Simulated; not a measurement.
# TlF: rattling a relaxed structure

It was reached by relaxing an invented guess, and it needn't be the stable form of this composition.

Method: DFT PBE, scalar-relativistic, plane waves, PAW. Plane waves to 420 eV, a k mesh through Γ of 8×8×8 on the computed 2-atom cell and Gaussian smearing (0.02 eV); no spin polarisation.

The cell below (2 atoms, space group Pm-3m (No. 221)) is relaxed within its symmetry.

```cif
data_structure
_symmetry_space_group_name_H-M 'P 1'
_symmetry_Int_Tables_number 1
_cell_length_a 3.4306
_cell_length_b 3.4306
_cell_length_c 3.4306
_cell_angle_alpha 90.000
_cell_angle_beta 90.000
_cell_angle_gamma 90.000
_cell_volume 40.38
loop_
_atom_site_label
_atom_site_type_symbol
_atom_site_fract_x
_atom_site_fract_y
_atom_site_fract_z
_atom_site_occupancy
Tl1 Tl 0.50000 0.50000 0.50000 1
F1 F 0.00000 0.00000 0.00000 1
```

For the test a repeat of it with 8 atoms (edges 3.43, 6.86, 6.86 Å) was strained at random (σ = 1.5 % a component), the atoms were moved at random (σ = 0.10 Å), and all was relaxed again on a coarse 4×2×2 mesh (in the run’s order of axes) with 0.10 eV smearing, with no symmetry imposed.

These runs have no spin–orbit coupling, which can matter for Tl.

**Question.** Does it come back?

**Answer.** It doesn't return. The energy falls by 131 meV/atom on that mesh, the volume changes by 34.8 %, and the end has space group P4/nmm (No. 129) at a loose tolerance. Relaxed again on a 6×6×4 mesh with 0.02 eV smearing, the new structure lies 125 meV/atom below the first (mesh in the axes of the run's cell; the cell below is made exact in the group named). Space group P4/nmm (No. 129), tetragonal, a = 4.398 Å, c = 5.685 Å. Tl is surrounded by 4 F at 2.58 Å; F has 4 Tl at 2.58 Å and 4 F at 3.11 Å.

```cif
data_structure
_symmetry_space_group_name_H-M 'P 1'
_symmetry_Int_Tables_number 1
_cell_length_a 4.3977
_cell_length_b 4.3977
_cell_length_c 5.6849
_cell_angle_alpha 90.000
_cell_angle_beta 90.000
_cell_angle_gamma 90.000
_cell_volume 109.95
loop_
_atom_site_label
_atom_site_type_symbol
_atom_site_fract_x
_atom_site_fract_y
_atom_site_fract_z
_atom_site_occupancy
Tl1 Tl 0.00000 0.50000 0.23817 1
Tl2 Tl 0.50000 0.00000 0.76183 1
F1 F 0.00000 0.00000 0.00000 1
F2 F 0.50000 0.50000 0.00000 1
```

Wall times, where recorded: PBE single point (8 atoms), 6.9 s; PBE cell relaxation (3 runs, 2 to 8 atoms), 9.7 s to 8.2 min each. They ran on one thread of Arm Neoverse N1. Launch command: `dft run input.yaml --threads 1 --pin off --max-ram 2048MiB --backend cpu --events-out ev --progress --plain --runs-dir out`. Each time covers all that its run computed. The hosts were shared, and the program was a development build.
